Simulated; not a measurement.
**17O nuclear quadrupole resonance in SnO₂ at a changed volume**

Cell: a refined structure from the COD, relaxed with PBE at fixed cell and then changed (volume scaled by 0.98, ions relaxed).

Space group P4_2/mnm (No. 136); a = 4.7062, c = 3.1651 Å.

```
site  Wyckoff  site symmetry       x       y       z
  Sn       2a           m.mm  0.0000  0.0000  0.0000
   O       4f           m.2m  0.3051  0.3051  0.0000
```

One atom of each set is listed.

Level of theory: DFT, PBE, plane waves and PAW, scalar-relativistic, 420 eV cutoff, Γ-centred 7×7×9 k-points, Fermi–Dirac smearing 0.02 eV.

17O: I = 5/2, Q = -25.58 mb (year-2017 value). Static lattice, zero field.

Task: The simulated lines lie at 0.980, 1.91 MHz. What are |C_Q|, η and |V_zz| at O?

Result: For I = 5/2 and η = 0 the lines are 3|C_Q|/20 and twice that; η pulls their ratio below 2. Here |C_Q| = 6.39 MHz, η = 0.14 and |V_zz| = 10.33 × 10²¹ V/m². The calculation gives V_zz negative; the lines don't show the sign. The site has 3 Sn at 2.03–2.05 Å.

At O V_zz stands upright on the plane through its three neighbours (within 1°).

Without spin–orbit coupling (the program notes it for Sn) the gradients can shift by some per cent, and by up to a factor of two, as the program warns. At this changed cell the PBE pressure is 16 GPa.

The relaxation (2 steps) took 11 s of wall time (9.5 s of CPU time) and 0.45 GiB at its peak, on 1 thread of Intel Xeon 6975P-C (Granite Rapids) (x86_64; 16 cores open to the job, memory cap 3.0 GiB, no GPU), a shared host with a load of 2.1 a core.
